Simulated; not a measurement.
# Te on Sc(0001): change of the work function

How does Te on the hcp site change the work function of Sc(0001) as the layer fills?

Calculated with an electronic-structure code; plane-wave DFT, PBE, built-in PAW, in the first sound run; inputs show where later runs differ.

### 1. The structure

The cell holds 4 atoms: 4 Sc. Cell: a = 3.310 Å, b = 3.310 Å, c = 25.914 Å, α = 90.0°, β = 90.0°, γ = 60.0°. Vacuum lies along c.

### 2. The clean slab

The bare slab comes first, as the zero from which every change is counted. The two lowest layers are held at bulk places and the upper ones relax. The dipole correction removes the false field that a one-sided slab makes across the periodic vacuum, so each face gets a flat vacuum level of its own.

Input file input.yaml:

```yaml
crystal:
  lattice:
    - [3.31, 0.0, 0.0]
    - [1.655, 2.8665440865, 0.0]
    - [0.0, 0.0, 25.91421]
  atoms:
    - { symbol: Sc, position: [0.6666666667, 0.6666666667, 0.3472998019] }
    - { symbol: Sc, position: [0.0, 0.0, 0.449099934] }
    - { symbol: Sc, position: [0.6666666667, 0.6666666667, 0.550900066] }
    - { symbol: Sc, position: [0.0, 0.0, 0.6527001981] }
kpoints:
  mp_grid: { grid: [10, 10, 1] }
hamiltonian:
  xc: pbe
scf:
  occupations: { method: fermi_dirac, width: 0.1 }
  convergence: { dr2_threshold: 1.0e-08 }
efield:
  axis: 3
  dipole_correction: true
  ramp_position: 0.97
  ramp_width: 0.06
relax:
  f_tol: 0.02
  max_steps: 60
  constraints: [{ sites: [0, 1] }]
output:
  write_potential: true
  write_density: true
  volumetric_format: npy
```

Launch:

```console
> dft run input.yaml --threads 4 --pin off --max-ram 12288MiB --backend cpu --events-out ev --progress --plain --runs-dir out
```

Numbers of over 12 decimals in the logs are rounded to 6 here.

The log of the run:

```text
Engine: dft, aarch64-unknown-linux-gnu
Pseudopotentials: kind: paw
Pseudopotential: Sc, paw, valence charge 11, recommended cutoff 420 eV (normal), Sc.paw
Functional definition: PBE
  parameter kappa = 0.804
  parameter beta = 0.066725
  exchange = pbe_x(kappa = kappa, mu = beta*pi^2/3)
  correlation = pbe_c(beta = beta)
Crystal: 4 atoms, lattice volume = 245.881 Å³
Basis set: ecut = 420 eV, 4875 PW (Γ), exchange–correlation on 48×48×360 points (8 copies of the dense FFT grid, shifted against one another)
Bands: 27, of which v1, the nominal top of the filled ones, is band 22 counted from 1 (21 counted from 0)
Symmetry: 6 space group operations
k-points: 14 of 100 (time reversal used)
Non-local potential: Sc, projectors of the file, l = 0: 3, l = 1: 2, l = 2: 3, l = 3: 1
PAW form: soft (Blöchl's): semilocal exchange-correlation on the pseudo side does not see the compensation charge
PAW one-centre angular grid: Sc, 590 points (default); XC on 64 Gauss nodes
Initial density: superposition of atomic densities (neutral atoms: chi_scale 0, normalization atom), corrected by the library's trained network
Initial wavefunctions: pseudopotential atomic-orbital guess
Functional: x = pbe(κ = 0.804, μ = 0.219515), c = pbe(β = 0.066725)
SCF iter   1: F=—  HF=-8541.870689 eV  |F-HF|=—  |Δ(HF+E_count)|=         —  Δρ=2.59e-3  dr2=6.98e-2  ethr=1.77e-3  p=-0.000 e·Å  D=-6.41e-14 V/Å  ΔV_dip=0.00 eV  dr2_dipole=1.04e-6  V_vac-E_F(+/−)=3.51/3.51 eV  ⟨swp⟩=7.0  Hψ=3905  notcnv=0
efield: sawtooth ramp at fractional position 0.9700 (set: `efield.ramp_position`, or a place that a band, a saddle search or an elastic batch's reference lends), width 0.0600; the density the first Hamiltonian is built on has a dipole p = -0.000 e·Å; the dipole correction subtracts the counter field D = -6.41e-14 V/Å, which shifts the + side's vacuum level by +0.00 eV against the − side's; the planar-averaged density in the ramp window peaks in size at 2.2e-5 e/Å³
automatic band count: the SCF goes on with 32 bands, as 27 were too few: the levels above may hold too much charge
preconditioner: auto → LDOS  [metal: Δε(μ)=0.017 eV  Ē_g=2.454 eV  σ=0.100 eV  W_gap=0.04  n_scr=16 (ndim 8)  ℏωp=8.2 eV  f_vac=0.519  D(μ)=9.64/eV (n_scr^D=98)  β→1.0]
SCF iter   2: F=—  HF=-8541.868055 eV  |F-HF|=—  |Δ(HF+E_count)|=   2.63e-3  Δρ=1.13e-3  dr2=2.24e-3  ethr=1.59e-4  p=0.000 e·Å  D=3.50e-6 V/Å  ΔV_dip=-0.00 eV  dr2_dipole=1.01e-6  V_vac-E_F(+/−)=3.60/3.60 eV  ⟨swp⟩=1.7  Hψ=580  notcnv=0
SCF iter   3: F=—  HF=-8541.868362 eV  |F-HF|=—  |Δ(HF+E_count)|=   3.07e-4  Δρ=3.88e-4  dr2=4.64e-4  ethr=5.08e-6  p=-0.000 e·Å  D=-6.29e-6 V/Å  ΔV_dip=0.00 eV  dr2_dipole=3.32e-8  V_vac-E_F(+/−)=3.62/3.62 eV  ⟨swp⟩=2.1  Hψ=713  notcnv=0
SCF iter   4: F=—  HF=-8541.868294 eV  |F-HF|=—  |Δ(HF+E_count)|=   6.80e-5  Δρ=1.20e-4  dr2=2.48e-4  ethr=1.05e-6  p=-0.000 e·Å  D=-7.31e-7 V/Å  ΔV_dip=0.00 eV  dr2_dipole=3.00e-10  V_vac-E_F(+/−)=3.63/3.63 eV  ⟨swp⟩=2.1  Hψ=702  notcnv=0
SCF iter   5: F=—  HF=-8541.868295 eV  |F-HF|=—  |Δ(HF+E_count)|=   5.50e-7  Δρ=3.53e-5  dr2=9.37e-6  ethr=5.64e-7  p=-0.000 e·Å  D=-9.53e-7 V/Å  ΔV_dip=0.00 eV  dr2_dipole=6.80e-11  V_vac-E_F(+/−)=3.64/3.64 eV  ⟨swp⟩=1.0  Hψ=448  notcnv=0
SCF iter   6: F=—  HF=-8541.868238 eV  |F-HF|=—  |Δ(HF+E_count)|=   5.64e-5  Δρ=1.15e-5  dr2=9.65e-7  ethr=2.13e-8  p=-0.000 e·Å  D=-5.30e-7 V/Å  ΔV_dip=0.00 eV  dr2_dipole=3.01e-11  V_vac-E_F(+/−)=3.64/3.64 eV  ⟨swp⟩=2.0  Hψ=522  notcnv=0
SCF iter   7: F=—  HF=-8541.868239 eV  |F-HF|=—  |Δ(HF+E_count)|=   3.50e-7  Δρ=8.65e-6  dr2=6.08e-7  ethr=2.19e-9  p=-0.000 e·Å  D=-2.54e-7 V/Å  ΔV_dip=0.00 eV  dr2_dipole=1.09e-10  V_vac-E_F(+/−)=3.64/3.64 eV  ⟨swp⟩=2.0  Hψ=652  notcnv=0
SCF iter   8: F=—  HF=-8541.868238 eV  |F-HF|=—  |Δ(HF+E_count)|=   3.59e-8  Δρ=2.36e-6  dr2=2.78e-8  ethr=1.38e-9  p=-0.000 e·Å  D=-9.07e-8 V/Å  ΔV_dip=0.00 eV  dr2_dipole=2.50e-14  V_vac-E_F(+/−)=3.64/3.64 eV  ⟨swp⟩=2.1  Hψ=603  notcnv=0
SCF iter   9: F=-8541.868239 eV  HF=-8541.868239 eV  |F-HF|=4.98e-9  |Δ(HF+E_count)|=   2.27e-8  Δρ=9.94e-7  dr2=1.98e-9  ethr=2.27e-11  p=-0.000 e·Å  D=-3.20e-8 V/Å  ΔV_dip=0.00 eV  dr2_dipole=1.03e-12  V_vac-E_F(+/−)=3.64/3.64 eV  ⟨swp⟩=8.4  Hψ=2477  notcnv=0
SCF 1 converged in 9 iterations: F = -8541.868239 eV  dr2 = 1.98e-9
  greatest PAW one-centre occupation: 0.998 electrons in one spin orbital (limit 2), on the Sc atom at site 1 (counted from 0), in its partial waves of l = 0
relax step   1: F+E_penalty+E_count = -8541.86823852 eV  Δ(F+E_penalty+E_count) = +0.000e0 eV  max|allowed force component| = 2.480e-1 eV/Å  Δτ_max = 0.0000 Å  (9 SCF iters, accepted)
Bands: 32, of which v1, the nominal top of the filled ones, is band 22 counted from 1 (21 counted from 0)
Initial density: handed on by an earlier stage of this run
Initial wavefunctions: those handed on with the density
iter 1 solved again at ethr=2.51e-3 eV; its pass at ethr=3.10e-3 eV (dr2=1.10e0 eV) is discarded
[...]
efield: sawtooth ramp at fractional position 0.9700 (set: `efield.ramp_position`, or a place that a band, a saddle search or an elastic batch's reference lends), width 0.0600; the density the first Hamiltonian is built on has a dipole p = -0.000 e·Å; the dipole correction subtracts the counter field D = -1.32e-8 V/Å, which shifts the + side's vacuum level by +0.00 eV against the − side's; the planar-averaged density in the ramp window peaks in size at 5.1e-7 e/Å³
preconditioner: auto → LDOS  [metal: Δε(μ)=0.008 eV  Ē_g=2.491 eV  σ=0.100 eV  W_gap=0.02  n_scr=16 (ndim 8)  ℏωp=8.2 eV  f_vac=0.525  D(μ)=8.74/eV (n_scr^D=86)  β→1.0]
SCF iter   2: F=—  HF=-8541.890310 eV  |F-HF|=—  |Δ(HF+E_count)|=   4.61e-2  Δρ=2.84e-3  dr2=7.74e-2  ethr=2.51e-3  p=0.010 e·Å  D=7.03e-3 V/Å  ΔV_dip=-0.18 eV  dr2_dipole=6.44e-3  V_vac-E_F(+/−)=3.47/3.65 eV  ⟨swp⟩=2.2  Hψ=528  notcnv=0
SCF iter   3: F=—  HF=-8541.886406 eV  |F-HF|=—  |Δ(HF+E_count)|=   3.90e-3  Δρ=1.05e-3  dr2=1.96e-2  ethr=1.76e-4  p=0.005 e·Å  D=3.53e-3 V/Å  ΔV_dip=-0.09 eV  dr2_dipole=3.50e-4  V_vac-E_F(+/−)=3.56/3.65 eV  ⟨swp⟩=2.1  Hψ=800  notcnv=0
SCF iter   4: F=—  HF=-8541.885681 eV  |F-HF|=—  |Δ(HF+E_count)|=   7.25e-4  Δρ=3.74e-4  dr2=2.14e-3  ethr=4.46e-5  p=0.005 e·Å  D=3.48e-3 V/Å  ΔV_dip=-0.09 eV  dr2_dipole=3.17e-4  V_vac-E_F(+/−)=3.56/3.65 eV  ⟨swp⟩=1.0  Hψ=448  notcnv=0
SCF iter   5: F=—  HF=-8541.885686 eV  |F-HF|=—  |Δ(HF+E_count)|=   4.50e-6  Δρ=9.29e-5  dr2=6.93e-5  ethr=4.86e-6  p=0.004 e·Å  D=3.11e-3 V/Å  ΔV_dip=-0.08 eV  dr2_dipole=2.24e-5  V_vac-E_F(+/−)=3.57/3.65 eV  ⟨swp⟩=1.5  Hψ=465  notcnv=0
SCF iter   6: F=—  HF=-8541.885691 eV  |F-HF|=—  |Δ(HF+E_count)|=   5.76e-6  Δρ=3.22e-5  dr2=6.88e-6  ethr=1.58e-7  p=0.004 e·Å  D=2.65e-3 V/Å  ΔV_dip=-0.07 eV  dr2_dipole=1.78e-7  V_vac-E_F(+/−)=3.58/3.65 eV  ⟨swp⟩=2.1  Hψ=544  notcnv=0
SCF iter   7: F=—  HF=-8541.885613 eV  |F-HF|=—  |Δ(HF+E_count)|=   7.88e-5  Δρ=1.68e-5  dr2=3.20e-6  ethr=1.56e-8  p=0.003 e·Å  D=2.44e-3 V/Å  ΔV_dip=-0.06 eV  dr2_dipole=2.10e-7  V_vac-E_F(+/−)=3.58/3.65 eV  ⟨swp⟩=2.5  Hψ=711  notcnv=0
SCF iter   8: F=—  HF=-8541.885613 eV  |F-HF|=—  |Δ(HF+E_count)|=   1.75e-7  Δρ=7.71e-6  dr2=5.70e-7  ethr=7.28e-9  p=0.003 e·Å  D=2.33e-3 V/Å  ΔV_dip=-0.06 eV  dr2_dipole=6.97e-8  V_vac-E_F(+/−)=3.59/3.65 eV  ⟨swp⟩=2.0  Hψ=544  notcnv=0
SCF iter   9: F=—  HF=-8541.885613 eV  |F-HF|=—  |Δ(HF+E_count)|=   4.64e-8  Δρ=2.71e-6  dr2=1.10e-7  ethr=1.30e-9  p=0.003 e·Å  D=2.27e-3 V/Å  ΔV_dip=-0.06 eV  dr2_dipole=4.94e-10  V_vac-E_F(+/−)=3.59/3.65 eV  ⟨swp⟩=2.7  Hψ=694  notcnv=0
SCF iter  10: F=—  HF=-8541.885613 eV  |F-HF|=—  |Δ(HF+E_count)|=   4.14e-9  Δρ=8.85e-7  dr2=1.43e-8  ethr=2.50e-10  p=0.003 e·Å  D=2.25e-3 V/Å  ΔV_dip=-0.06 eV  dr2_dipole=3.67e-9  V_vac-E_F(+/−)=3.59/3.65 eV  ⟨swp⟩=1.2  Hψ=451  notcnv=0
SCF iter  11: F=-8541.885613 eV  HF=-8541.885613 eV  |F-HF|=1.00e-9  |Δ(HF+E_count)|=   6.22e-9  Δρ=3.40e-7  dr2=6.52e-10  ethr=2.27e-11  p=0.003 e·Å  D=2.25e-3 V/Å  ΔV_dip=-0.06 eV  dr2_dipole=2.69e-10  V_vac-E_F(+/−)=3.59/3.65 eV  ⟨swp⟩=7.7  Hψ=2269  notcnv=0
SCF 2 converged in 11 iterations: F = -8541.885613 eV  dr2 = 6.52e-10
  greatest PAW one-centre occupation: 0.998 electrons in one spin orbital (limit 2), on the Sc atom at site 2 (counted from 0), in its partial waves of l = 0
relax step   2: F+E_penalty+E_count = -8541.88561279 eV  Δ(F+E_penalty+E_count) = -1.737e-2 eV  max|allowed force component| = 1.231e-3 eV/Å  Δτ_max = 0.1486 Å  (11 SCF iters, accepted)
NSCF: frozen V_eff on 14 k-points
the search or the solves at the SCF's close seem to have found levels that the self-consistency loop had missed (the run counts 1). By its estimate they hold under 1e-12 electrons; where the run keeps them, the occupations were computed again with them
WARN: The output density's exchange-correlation potential varies sharply where the density is thin. Do not read a vacuum level from v_tot or v_xc, or from such a field of the output density. On a cell that repeats whose density bears no net charge and no dipole along the vacuum's axis use v_es (v_loc + v_h of the components); under efield.dipole_correction with no amplitude use v_es + v_field, which holds any externa [...]
SCF converged after 11 iterations
Free energy (F): -8541.885613 eV
Harris-Foulkes:  -8541.885613 eV  (|F-HF|=1.00e-9)
Internal energy: -8541.565387 eV  (E = F + TS)
E sigma→0 (E₀):  -8541.725500 eV
Entropy (-TS):   -0.320225 eV (-80.056 meV/atom)
Fermi energy:    1.706159 eV
Dipole field:    D = 0.002230 V/Å  (p = 0.003030 e·Å, saw-weighted, corrected)
Work function:   Φ+ = 3.5890 eV   Φ− = 3.6468 eV
Levels:          The Fermi level and band energies are counted from a zero that moves with the ramp; work functions are not
--- Per-component energies (eV) ---
  E_band       = -1012.357584
  E_kinetic    = 1038.799535
  E_local      = -32936.745331  (includes V_loc(G=0)·N_el)
  E_nonlocal   = 334.308250
  E_hartree    = 15764.096073
  E_xc         = -414.150593
  E_vxc        = -512.320140  (∫ρ·V_xc dr)
  E_paw        = -3822.189659  (= ΣΔE_a)
  E_vpaw       = -464.595909  (= ΣTr[D̂ρ^β])
  E_aug_tail   = 0.000042  (compensation charges beyond the density's cutoff)
  E_efield     = 0.000003  (sawtooth field / dipole correction)
  E_vefield    = 0.004117  (∫n·V_field dr)
  E_ewald      = 11494.316293
  E_smearing   = -0.320225  (= −TS)
  E_closure    = -0.000000  (closes the sum)
  Σ components = -8541.885613   (vs F -8541.885613, Δ=0.00e0)
--- Forces (eV/Å), atoms counted from 1 ---
  atom   1  Sc     0.00000000    -0.00000000     0.24534804
  atom   2  Sc    -0.00000000     0.00000000    -0.24712163
  atom   3  Sc     0.00000000    -0.00000000     0.00055502
  atom   4  Sc    -0.00000000     0.00000000     0.00123088
  max |Σ_I F_I| component: 1.23e-5 eV/Å
--- Band table (eV; the first three rows and the last of 14) ---
  k-point 0: bands = [... 18 lower, -1.3986, -0.3446, 1.7771, 1.8172, 2.2632, 2.7594, 3.0564, 3.0564, ... 6 higher]
  k-point 1: bands = [... 18 lower, -1.2004, -0.1569, 1.7923, 1.8442, 2.1489, 2.7066, 2.8816, 2.9010, ... 6 higher]
  k-point 2: bands = [... 18 lower, -0.6573, 0.3352, 1.6935, 1.7756, 2.0148, 2.4241, 2.4794, 2.7270, ... 6 higher]
  k-point 13: bands = [... 18 lower, 1.1232, 1.2634, 1.3190, 1.5398, 1.7337, 2.0252, 2.1201, 2.2654, ... 6 higher]
--- Relaxed structure (2 steps of the walk, 2 accepted, 0 SCFs on fresh bases) ---
  F+E_penalty+E_count = -8541.88561279 eV   max|allowed force component| = 1.231e-3 eV/Å
  atoms:
    - { symbol: Sc, position: [0.666667, 0.666667, 0.3472998019] }
    - { symbol: Sc, position: [0.0, 0.0, 0.449099934] }
    - { symbol: Sc, position: [0.666667, 0.666667, 0.550168] }
    - { symbol: Sc, position: [-4.795981656694172e-18, -1.9183926626776705e-18, 0.646966] }
```

The job ended after 7.1 s (4 threads of Arm Neoverse V1, shared host; peak memory 0.61 GiB; 24 s of CPU time).

Relaxation path:

| step | energy less that of the first step (eV) | largest force component (eV/Å) |
| --- | --- | --- |
| 1 | 0.0000 | 0.2480 |
| 2 | -0.0174 | 0.0012 |

Forces are held to the 6 operations that the run works with; a distortion that breaks them can't arise in this run.

The atoms that moved most (Å):

| atom | dx | dy | dz | length |
| --- | --- | --- | --- | --- |
| Sc4 | 0.000 | 0.000 | -0.149 | 0.149 |
| Sc3 | 0.000 | 0.000 | -0.019 | 0.019 |

Final coordinates:

```cif
data_structure
_symmetry_space_group_name_H-M 'P 1'
_symmetry_Int_Tables_number 1
_cell_length_a 3.3100
_cell_length_b 3.3100
_cell_length_c 25.9142
_cell_angle_alpha 90.000
_cell_angle_beta 90.000
_cell_angle_gamma 60.000
_cell_volume 245.88
loop_
_atom_site_label
_atom_site_type_symbol
_atom_site_fract_x
_atom_site_fract_y
_atom_site_fract_z
_atom_site_occupancy
Sc1 Sc 0.66667 0.66667 0.34730 1
Sc2 Sc 0.00000 0.00000 0.44910 1
Sc3 Sc 0.66667 0.66667 0.55017 1
Sc4 Sc 0.00000 0.00000 0.64697 1
```

This step gave:

```yaml
energy_at_zero_smearing: -8541.7255 eV
work_function_upper_face: 3.589 eV
work_function_lower_face: 3.647 eV
dipole_along_the_normal: 0.003030 e·Å
step_between_the_vacuum_levels: -0.05778 eV
```

Running mean over 2.638 Å of the planar mean; the ramp of the sawtooth is left out. Table of electron's electrostatic potential energy less the Fermi level by z:

z (Å), electron's electrostatic potential energy less the Fermi level (eV) and a bar from the least value:
```
      3.5       3.65 ##############################
      4.0       3.64 ##############################
      4.5       3.63 ##############################
      5.0       3.61 ##############################
      5.5       3.55 ##############################
      6.0       3.38 #############################
      6.5       2.96 ############################
      7.0       1.89 ########################
      7.5      -0.47 #################
      8.0      -3.48 ########
      8.5      -5.19 ##
      9.0      -5.55 #
      9.5      -5.43 ##
     10.0      -5.26 ##
     10.5      -5.17 ##
     11.0      -5.16 ##
     11.5      -5.19 ##
     12.0      -5.24 ##
     12.5      -5.30 ##
     13.0      -5.32 ##
     13.5      -5.25 ##
     14.0      -5.19 ##
     14.5      -5.25 ##
     15.0      -5.57 #
     15.5      -5.91 
     16.0      -5.77 
     16.5      -5.63 #
     17.0      -5.50 #
     17.5      -4.60 ####
     18.0      -2.17 ############
     18.5       0.76 #####################
     19.0       2.46 ##########################
     19.5       3.14 ############################
     20.0       3.42 #############################
     20.5       3.53 ##############################
     21.0       3.57 ##############################
     21.5       3.58 ##############################
     22.0       3.59 ##############################
     22.5       3.59 ##############################
```

The relaxation took 2 steps and lowered the energy by 0.017 eV; the largest force on the free atoms ends at 0.0012 eV/Å.

The work function of the upper face is 3.59 eV.

[end of part 1 of 6]

[Logs are printed without paths, hosts, clocks, repeated set-up lines and the standing remarks that a program may print on its own settings, such as how far it seeks lower states.]

[Hosts, paths, dates, database ids (printed as entryN), source tags and the programs' standing remarks are cut or masked in the printed files.]

[Maps of the electrostatic potential energy from the program leave out the sawtooth potential of an applied field or a dipole correction, so their vacuum need not be flat; planar profiles and work functions include it.]
